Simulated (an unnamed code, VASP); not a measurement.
## TiGe in two plane-wave programs

Wanted: the spread between two codes on one cell, functional and k mesh. The cell is generated by rule, not measured, and may not be a known phase. The cell is taken from a series of runs on this material, whose earlier steps may have relaxed, scaled, displaced or heated it; both programs get it as it stands.

Main program and level: unnamed code; plane waves, with VASP 6.6.1 beside it; PBE.

The structure was built from a prototype and need not be the compound's stable phase.

## Step 1: Set-up

The structure is monoclinic, space group Cm (No. 8). The conventional cell has a = 13.710 Å, b = 4.134 Å, c = 7.160 Å, α = 90.00°, β = 100.02°, γ = 90.00°. Ti has 4 Ge at 2.55 to 2.56 Å nearest. Nearest to Ti lie 4 Ge at 2.51 to 2.56 Å. Nearest to Ti lie 4 Ge at 2.55 to 2.57 Å. Nearest to Ti lie 4 Ge at 2.55 Å. Nearest to Ge lie 4 Ti at 2.55 to 2.56 Å. Ge has 4 Ti at 2.55 to 2.56 Å nearest. Farther neighbours are not listed.

Coordinates:

```cif
data_structure
_symmetry_space_group_name_H-M 'P 1'
_symmetry_Int_Tables_number 1
_cell_length_a 4.1338
_cell_length_b 7.1600
_cell_length_c 7.1600
_cell_angle_alpha 99.594
_cell_angle_beta 73.221
_cell_angle_gamma 90.000
_cell_volume 199.80
loop_
_atom_site_label
_atom_site_type_symbol
_atom_site_fract_x
_atom_site_fract_y
_atom_site_fract_z
_atom_site_occupancy
Ti1 Ti 0.74828 0.72761 0.50345 1
Ti2 Ti 0.47818 0.50094 0.04364 1
Ti3 Ti 0.25172 0.27239 0.49655 1
Ti4 Ti 0.02182 0.99906 0.95636 1
Ge5 Ge 0.21070 0.93893 0.57860 1
Ge6 Ge 0.93573 0.71104 0.12854 1
Ge7 Ge 0.66430 0.43607 0.67140 1
Ge8 Ge 0.43927 0.16396 0.12146 1
```

## Step 2: VASP: single point, PBE

With cell and atoms fixed, the geometry can't cause a difference; cores, projectors, grids and the points listed under the comparison can.

Lines of VASP's logs that name or quote its potential files are left out.

INCAR

```
SYSTEM = TiGe
PREC = Accurate
ENCUT = 500
EDIFF = 1E-06
NELM = 120
ISMEAR = 0
SIGMA = 0.01
LREAL = .FALSE.
ALGO = Normal
GGA = PE
NBANDS = 64
LASPH = .TRUE.
LORBIT = 11
LWAVE = .FALSE.
LCHARG = .FALSE.
ISIF = 2
GGA_COMPAT = .FALSE.
KPAR = 2
```

POSCAR

```
TiGe
1.0
    0.0000000000     -2.9230550389     -2.9230550389
    5.8461100778      2.9230550389     -2.9230550389
    2.9230550389     -5.8461100778      2.9230550389
Ti Ge
4 4
Direct
    0.7482770439      0.7276130553      0.5034459122
    0.4781789394      0.5009354167      0.0436421212
    0.2517229561      0.2723869447      0.4965540878
    0.0218210606      0.9990645833      0.9563578788
    0.2106988506      0.9389263016      0.5786022988
    0.9357295428      0.7110377821      0.1285409145
    0.6643011494      0.4360736984      0.6713977012
    0.4392704573      0.1639622179      0.1214590855
```

KPOINTS

```
Automatic mesh
0
Gamma
8 6 8
0 0 0
```

PAW data sets: Ti_sv and Ge_d (PBE family, release 64).

Command:

```
$ mpirun -np 2 vasp_std
```

Numbers of over 12 decimals in the logs are rounded to 6 here.

What it wrote:

```text
[banner, memory and clock lines left out]
running    2 mpi-ranks, on    1 nodes
 distrk:  each k-point on    1 cores,    2 groups
 distr:  one band on    1 cores,    1 groups

 POSCAR found type information on POSCAR TiGe
 POSCAR found :  2 types and       8 ions
 LDA part: xc-table for (Slater+PW92), standard interpolation
 POSCAR, INCAR and KPOINTS ok, starting setup
 FFT: planning ... GRIDC
 FFT: planning ... GRID_SOFT
 FFT: planning ... GRID
 WAVECAR not read
 entering main loop
       N       E                     dE             d eps       ncg     rms          rms(c)
DAV:   1     0.138929253260E+04    0.13893E+04   -0.48320E+04 17800   0.332E+03
DAV:   2     0.228316819573E+03   -0.11610E+04   -0.11320E+04 14592   0.100E+03
DAV:   3    -0.152409912838E+02   -0.24356E+03   -0.23629E+03 16944   0.268E+02
DAV:   4    -0.537670648801E+02   -0.38526E+02   -0.38100E+02 21488   0.915E+01
DAV:   5    -0.573307999787E+02   -0.35637E+01   -0.35554E+01 20952   0.257E+01    0.209E+01
DAV:   6    -0.489354800818E+02    0.83953E+01   -0.14500E+02 19480   0.459E+01    0.148E+01
DAV:   7    -0.463549454657E+02    0.25805E+01   -0.47473E+01 18808   0.270E+01    0.538E+00
DAV:   8    -0.461980101015E+02    0.15694E+00   -0.24812E+00 20808   0.618E+00    0.397E+00
DAV:   9    -0.461180833737E+02    0.79927E-01   -0.28244E+00 19200   0.603E+00    0.250E+00
DAV:  10    -0.461253781550E+02   -0.72948E-02   -0.64481E-01 19040   0.420E+00    0.212E+00
DAV:  11    -0.460738023402E+02    0.51576E-01   -0.22529E-01 20000   0.188E+00    0.563E-01
DAV:  12    -0.460745789978E+02   -0.77666E-03   -0.49508E-02 19472   0.134E+00    0.327E-01
DAV:  13    -0.460738650031E+02    0.71399E-03   -0.67714E-03 19544   0.523E-01    0.233E-01
DAV:  14    -0.460730246736E+02    0.84033E-03   -0.57493E-03 19304   0.350E-01    0.563E-02
DAV:  15    -0.460730364870E+02   -0.11813E-04   -0.38279E-04 21032   0.155E-01    0.315E-02
DAV:  16    -0.460730367722E+02   -0.28528E-06   -0.64084E-05 21816   0.561E-02    0.970E-03
DAV:  17    -0.460730381061E+02   -0.13338E-05   -0.96043E-06 18576   0.294E-02    0.578E-03
DAV:  18    -0.460730387366E+02   -0.63057E-06   -0.16218E-06 10640   0.140E-02
   1 F= -.46073039E+02 E0= -.46073039E+02  d E =-.738590E-12
```

Parts of OUTCAR (step 2):

```text
ion  position               nearest neighbor table
   1  0.748  0.728  0.503-   6 2.55   7 2.55   5 2.56   5 2.56
   2  0.478  0.501  0.044-   7 2.51   8 2.56   6 2.56   6 2.56
   3  0.252  0.272  0.497-   5 2.55   8 2.55   7 2.57   7 2.57
   4  0.022  0.999  0.956-   8 2.55   8 2.55   6 2.55   5 2.55
   5  0.211  0.939  0.579-   3 2.55   4 2.55   1 2.56   1 2.56
   6  0.936  0.711  0.129-   4 2.55   1 2.55   2 2.56   2 2.56
   7  0.664  0.436  0.671-   2 2.51   1 2.55   3 2.57   3 2.57
   8  0.439  0.164  0.121-   4 2.55   4 2.55   3 2.55   2 2.56

  LATTYP: Found a base centered monoclinic cell.
 ALAT       =    13.7103434213
 B/A-ratio  =     0.3015113446
 C/A-ratio  =     0.5222329679
 COS(beta)  =    -0.1740776560

 Subroutine GETGRP returns: Found  2 space group operations
 (whereof  2 operations were pure point group operations)

The static configuration has the point symmetry C_1h.

 Found    114 irreducible k-points:

   k-points           NKPTS =    114   k-points in BZ     NKDIM =    114   number of bands    NBANDS=     64

   dimension x,y,z NGX =    30 NGY =   54 NGZ =   54
   dimension x,y,z NGXF=    60 NGYF=  108 NGZF=  108

   ENCUT  =  500.0 eV  36.75 Ry    6.06 a.u.   7.54 13.05 13.05*2*pi/ulx,y,z

   NELECT =     104.0000    total number of electrons

 k-points in reciprocal lattice and weights: Automatic mesh
   0.00000000  0.00000000  0.00000000       0.003
   0.12500000  0.00000000 -0.00000000       0.010
   0.25000000  0.00000000 -0.00000000       0.010
   0.37500000 -0.00000000  0.00000000       0.010
   0.50000000  0.00000000 -0.00000000       0.005
   0.00000000  0.16666667  0.00000000       0.005
   0.12500000  0.16666667 -0.00000000       0.010
   0.25000000  0.16666667  0.00000000       0.010
   0.37500000  0.16666667  0.00000000       0.010
[...]
0.00000000  0.33333333  0.50000000       0.005
   0.00000000  0.50000000  0.50000000       0.003

 average (electrostatic) potential at core
       1 -77.3591       2 -77.3741       3 -77.3890       4 -77.4057       5 -73.9385
       6 -73.9610       7 -73.9660       8 -73.9500

 E-fermi :   3.8400

 k-point     1 :       0.0000    0.0000    0.0000
  band No.  band energies     occupation
    ...
     48       3.0588      2.00000
     49       3.0805      2.00000
     50       3.1941      2.00000
     51       3.3405      2.00000
     52       3.4110      2.00000
     53       4.1720      0.00000
     54       4.5286      0.00000
     55       4.7609      0.00000
     56       4.8216      0.00000
     57       4.9444      0.00000
    ...

 k-point     2 :       0.1250    0.0000   -0.0000
  band No.  band energies     occupation
    ...
     48       2.9985      2.00000
     49       3.0528      2.00000
     50       3.1080      2.00000
     51       3.4165      2.00000
     52       3.5042      2.00000
     53       4.1687      0.00000
     54       4.4822      0.00000
     55       4.6923      0.00000
     56       4.8010      0.00000
     57       4.8116      0.00000
    ...

 k-point     3 :       0.2500    0.0000   -0.0000
  band No.  band energies     occupation
    ...
     48       2.9013      2.00000
     49       2.9886      2.00000
     50       3.1942      2.00000
     51       3.5158      2.00000
     52       3.5498      2.00000
     53       4.1859      0.00000
     54       4.3938      0.00000
     55       4.5251      0.00000
     56       4.6237      0.00000
     57       4.6981      0.00000
    ...

  Total       -2.3283165     -1.9606050     -1.9606050     -0.3611694     -0.2383487      0.3611695
  in kB      -18.6703145    -15.7217077    -15.7217077     -2.8961464     -1.9112718      2.8961476
  external PRESSURE =     -16.7045766 kB  Pullay stress =       0.0000000 kB

  energy-cutoff  :      500.00
  volume of cell :      199.80
      direct lattice vectors                 reciprocal lattice vectors
     0.000000000 -2.923055039 -2.923055039    -0.042763478 -0.128290434 -0.213817390
     5.846110078  2.923055039 -2.923055039     0.128290434  0.042763478 -0.042763478
     2.923055039 -5.846110078  2.923055039     0.085526956 -0.085526956  0.085526956

 POSITION                                       TOTAL-FORCE (eV/Angst)
 -----------------------------------------------------------------------------------
      5.72531     -3.00360     -2.84251         0.062808      0.069788     -0.069788
      3.05609     -0.18862     -2.73444         0.136210     -0.039301      0.039301
      3.04386     -2.84251     -0.08055         0.062090      0.006495     -0.006495
      8.63613     -2.73444     -0.18862         0.042198     -0.051361      0.051361
      7.18035     -1.25392     -1.66913        -0.168758      0.086139     -0.086139
      4.53254     -1.40825     -4.43786         0.012146     -0.054491      0.054491
      4.51187     -4.59219     -1.25392        -0.185581      0.075042     -0.075042
      1.31357     -1.51480     -1.40825         0.038886     -0.092311      0.092311
 -----------------------------------------------------------------------------------
    total drift:                               -0.000190      0.000766     -0.000660

  FREE ENERGIE OF THE ION-ELECTRON SYSTEM (eV)
  ---------------------------------------------------
  free  energy   TOTEN  =       -46.0730387366 eV

  energy  without entropy=      -46.0730387366  energy(sigma->0) =      -46.07303874

 total charge
# of ion       s       p       d       tot
------------------------------------------
    1        2.190   6.078   1.868  10.136
    2        2.192   6.077   1.873  10.142
    3        2.193   6.075   1.868  10.136
    4        2.192   6.076   1.868  10.137
    5        1.175   1.326   9.973  12.474
    6        1.177   1.317   9.973  12.467
    7        1.176   1.339   9.971  12.486
    8        1.175   1.336   9.971  12.482
--------------------------------------------------
tot         13.470  29.624  47.366  90.459

[... 3 further parts left out ...]
```

The run ends at a pressure of -1.67 GPa, with forces up to 0.21 eV/Å.

## Step 3: unnamed code: single point, PBE

The unnamed code runs on its default PAW (the set named soft_2) files.

The same cell, functional, mesh and smearing now go to the unnamed code, which takes its cutoff from its data sets.

input.yaml

```yaml
crystal:
  lattice:
    - [0.0, -2.9230550389, -2.9230550389]
    - [5.8461100778, 2.9230550389, -2.9230550389]
    - [2.9230550389, -5.8461100778, 2.9230550389]
  atoms:
    - { symbol: Ti, position: [0.7482770439, 0.7276130553, 0.5034459122] }
    - { symbol: Ti, position: [0.4781789394, 0.5009354167, 0.0436421212] }
    - { symbol: Ti, position: [0.2517229561, 0.2723869447, 0.4965540878] }
    - { symbol: Ti, position: [0.0218210606, -0.0009354167, -0.0436421212] }
    - { symbol: Ge, position: [0.2106988506, 0.9389263016, 0.5786022988] }
    - { symbol: Ge, position: [0.9357295427, 0.7110377821, 0.1285409145] }
    - { symbol: Ge, position: [0.6643011494, 0.4360736984, 0.6713977012] }
    - { symbol: Ge, position: [0.4392704573, 0.1639622179, 0.1214590855] }
kpoints:
  mp_grid: { grid: [8, 6, 8] }
hamiltonian:
  xc: pbe
scf:
  occupations: { method: gaussian, width: 0.01 }
output:
  forces: true
  stress: true
  eigenvalues: true
```

Command:

```
$ dft run input.yaml --threads 4 --pin off --max-ram 7168MiB --backend cpu --events-out ev --progress --plain --runs-dir out
```

What it wrote:

```text
Engine: dft, aarch64-unknown-linux-gnu
Pseudopotentials: kind: paw
Pseudopotential: Ti, paw, valence charge 12, recommended cutoff 420 eV (normal), Ti.paw
Pseudopotential: Ge, paw, valence charge 14, recommended cutoff 420 eV (normal), Ge.paw
Functional definition: PBE
  parameter kappa = 0.804
  parameter beta = 0.066725
  exchange = pbe_x(kappa = kappa, mu = beta*pi^2/3)
  correlation = pbe_c(beta = beta)
Crystal: 8 atoms, lattice volume = 199.803 Å³
Basis set: ecut = 420 eV, 3873 PW (Γ), exchange–correlation on 60×96×96 points (8 copies of the dense FFT grid, shifted against one another)
Bands: 63, of which v1, the nominal top of the filled ones, is band 52 counted from 1 (51 counted from 0)
Symmetry: 2 space group operations
Space group: Cm (ITA 8), of the structure as read, at distance tolerance 5.8e-5 Å
k-points: 114 of 384 (time reversal used)
Non-local potential: Ti, projectors of the file, l = 0: 3, l = 1: 2, l = 2: 3, l = 3: 1
Non-local potential: Ge, projectors of the file, l = 0: 2, l = 1: 2, l = 2: 3, l = 3: 1
PAW form: soft (Blöchl's): semilocal exchange-correlation on the pseudo side does not see the compensation charge
PAW one-centre angular grid: Ti, 590 points (default); XC on 64 Gauss nodes
PAW one-centre angular grid: Ge, 590 points (default); XC on 64 Gauss nodes
Initial density: superposition of atomic densities (neutral atoms: chi_scale 0, normalization atom), corrected by the library's trained network
Initial wavefunctions: pseudopotential atomic-orbital guess
Functional: x = pbe(κ = 0.804, μ = 0.219515), c = pbe(β = 0.066725)
SCF iter   1: F=—  HF=-27175.297684 eV  |F-HF|=—  |Δ(HF+E_count)|=         —  Δρ=7.34e-3  dr2=2.32e-1  ethr=1.77e-3  ⟨swp⟩=6.0  Hψ=27553  notcnv=0  defer=19
preconditioner: auto → Resta (q_TF=auto, 2.447 Å⁻¹)  ε∞=15.4  [insulator: Δε(μ)=0.140 eV  Ē_g=3.921 eV  σ=0.010 eV  W_gap=1.00  n_scr=50 (ndim 8)  ℏωp=14.9 eV  f_vac=0.002  D(μ)=0.00/eV (n_scr^D=0)  ε∞_Penn≈15.4]
SCF iter   2: F=—  HF=-27175.275596 eV  |F-HF|=—  |Δ(HF+E_count)|=   2.21e-2  Δρ=3.45e-3  dr2=5.12e-2  ethr=2.23e-4  ⟨swp⟩=2.0  Hψ=9221  notcnv=0  defer=355
SCF iter   3: F=—  HF=-27175.270002 eV  |F-HF|=—  |Δ(HF+E_count)|=   5.59e-3  Δρ=1.24e-3  dr2=6.07e-3  ethr=4.92e-5  ⟨swp⟩=2.5  Hψ=9137  notcnv=0  defer=355
SCF iter   4: F=—  HF=-27175.269392 eV  |F-HF|=—  |Δ(HF+E_count)|=   6.10e-4  Δρ=4.75e-4  dr2=7.88e-4  ethr=5.83e-6  ⟨swp⟩=2.1  Hψ=11854  notcnv=0  defer=127
automatic band count: iteration 4 solves 61 bands in place of 63: the levels show a gap, and the empty bands left out lie too high to hold charge; the band table lists the bands solved (type scf.n_extra_bands for more)
SCF iter   5: F=—  HF=-27175.269350 eV  |F-HF|=—  |Δ(HF+E_count)|=   4.18e-5  Δρ=1.94e-4  dr2=1.04e-4  ethr=7.58e-7  ⟨swp⟩=2.0  Hψ=10930  notcnv=0  defer=127
SCF iter   6: F=—  HF=-27175.269354 eV  |F-HF|=—  |Δ(HF+E_count)|=   3.70e-6  Δρ=8.94e-5  dr2=1.85e-5  ethr=1.00e-7  ⟨swp⟩=2.0  Hψ=10931  notcnv=0  defer=127
SCF iter   7: F=—  HF=-27175.269427 eV  |F-HF|=—  |Δ(HF+E_count)|=   7.28e-5  Δρ=2.06e-5  dr2=1.21e-6  ethr=1.78e-8  ⟨swp⟩=2.0  Hψ=8706  notcnv=0  defer=127
SCF iter   8: F=—  HF=-27175.269428 eV  |F-HF|=—  |Δ(HF+E_count)|=   7.29e-7  Δρ=7.09e-6  dr2=1.39e-7  ethr=1.17e-9  ⟨swp⟩=2.0  Hψ=8599  notcnv=0  defer=127
SCF iter   9: F=-27175.269428 eV  HF=-27175.269428 eV  |F-HF|=7.68e-9  |Δ(HF+E_count)|=   8.17e-8  Δρ=2.61e-6  dr2=2.14e-8  ethr=9.62e-11  ⟨swp⟩=6.1  Hψ=22297  notcnv=0
SCF 1 converged in 9 iterations: F = -27175.269428 eV  dr2 = 2.14e-8
  greatest PAW one-centre occupation: 0.999 electrons in one spin orbital (limit 2), on the Ti atom at site 2 (counted from 0), in its partial waves of l = 0
SCF converged after 9 iterations
Free energy (F): -27175.269428 eV
Harris-Foulkes:  -27175.269428 eV  (|F-HF|=7.68e-9)
Internal energy: -27175.269428 eV  (E = F + TS)
E sigma→0 (E₀):  -27175.269428 eV
Fermi energy:    7.207641 eV
--- Per-component energies (eV) ---
  E_band       = -1524.626280
  E_kinetic    = 1524.153885
  E_local      = -14731.703974  (includes V_loc(G=0)·N_el)
  E_nonlocal   = 1706.702105
  E_hartree    = 6320.533499
  E_xc         = -686.154093
  E_vxc        = -737.715762  (∫ρ·V_xc dr)
  E_paw        = -12265.166434  (= ΣΔE_a)
  E_vpaw       = -1927.134027  (= ΣTr[D̂ρ^β])
  E_aug_tail   = 0.001672  (compensation charges beyond the density's cutoff)
  E_ewald      = -9043.636087
  E_smearing   = -0.000000  (= −TS)
  E_closure    = -0.000000  (closes the sum)
  Σ components = -27175.269428   (vs F -27175.269428, Δ=0.00e0)
--- Forces (eV/Å), atoms counted from 1 ---
  atom   1  Ti     0.06229159     0.07017982    -0.07017982
  atom   2  Ti     0.13588446    -0.03857353     0.03857353
  atom   3  Ti     0.06014687     0.00604556    -0.00604556
  atom   4  Ti     0.04146183    -0.05065299     0.05065299
  atom   5  Ge    -0.16735620     0.08489676    -0.08489676
  atom   6  Ge     0.01182492    -0.05634947     0.05634947
  atom   7  Ge    -0.18298303     0.07650241    -0.07650241
  atom   8  Ge     0.03873349    -0.09204888     0.09204888
  max |Σ_I F_I| component: 3.92e-6 eV/Å
--- Stress (GPa, compression-positive) ---
       -1.843745      -0.289860       0.289860
       -0.289860      -1.548201      -0.187483
        0.289860      -0.187483      -1.548201
  P = ⅓ Tr σ = -1.6467 GPa (-16.467 kbar)
--- Band table (eV; the first three rows and the last of 114) ---
  k-point 0: bands = [... 48 lower, 6.4450, 6.5586, 6.7051, 6.7763, 7.5375, 7.8949, 8.1280, 8.1892, ... 5 higher]
  k-point 1: bands = [... 48 lower, 6.4633, 6.6171, 6.6280, 6.8592, 7.4777, 7.9516, 8.1201, 8.1847, ... 5 higher]
  k-point 2: bands = [... 48 lower, 6.5269, 6.5469, 6.8049, 6.9537, 7.3731, 8.0423, 8.1037, 8.1777, ... 5 higher]
  k-point 113: bands = [... 48 lower, 6.6678, 6.7254, 6.8802, 6.9739, 7.3278, 7.7140, 8.0295, 8.2641, ... 5 higher]
```

Run time: 81 s. Hardware: 4 threads of Arm Neoverse N1, shared host.

Reading the cycles: dr2 is the Hartree energy of the density residual (eV), the measure of convergence; HF is the Harris–Foulkes estimate of the energy, which meets the free energy F at convergence.

The run ends at a pressure of -1.65 GPa, with forces up to 0.21 eV/Å.

## Step 4: Differences

Known differences besides the potentials themselves: the cutoff is 420 eV in the unnamed code and 500 eV in VASP. Total energies have different zeros and are not compared.

Compared:

```
              quantity  unnamed  VASP  difference
        pressure (GPa)   -1.65  -1.67       +0.02
gap on the k mesh (eV)   0.090  0.089       0.000
```

Forces (eV/Å; atoms numbered as in POSCAR):

```
atom        unnamed x, y, z           VASP x, y, z
 Ti1   0.062, 0.070, -0.070   0.063, 0.070, -0.070
 Ti2   0.136, -0.039, 0.039   0.136, -0.039, 0.039
 Ti3   0.060, 0.006, -0.006   0.062, 0.006, -0.006
 Ti4   0.041, -0.051, 0.051   0.042, -0.051, 0.051
 Ge5  -0.167, 0.085, -0.085  -0.169, 0.086, -0.086
 Ge6   0.012, -0.056, 0.056   0.012, -0.054, 0.054
 Ge7  -0.183, 0.077, -0.077  -0.186, 0.075, -0.075
 Ge8   0.039, -0.092, 0.092   0.039, -0.092, 0.092
```

The forces differ by 1.1 meV/Å r.m.s., which is 1.4 % of the r.m.s. force of 0.082 eV/Å (both taken over all components). A gap on the mesh is an upper bound, since the band edges may lie between its points.

## Step 5: Results

```yaml
r_m_s_force_difference_single_point_pbe: 1.1 meV/Å
```

In words: The r.m.s. force difference is 1.1 meV/Å (single point, PBE), within the 12 meV/Å picked in this series as the mark of a large difference. Such differences can come from data sets, numerical settings and the points named under the comparisons, not from the functional's error against experiment.

[Lines on the potential files, build, host, timing and source positions are cut from VASP's logs without a mark.]

[Logs are printed without paths, hosts, clocks, repeated set-up lines and the standing remarks that a program may print on its own settings, such as how far it seeks lower states.]

[Hosts, paths, dates, database ids (printed as entryN), source tags and the programs' standing remarks are cut or masked in the printed files.]

[VASP runs that did not converge can be left out without a line of their own.]
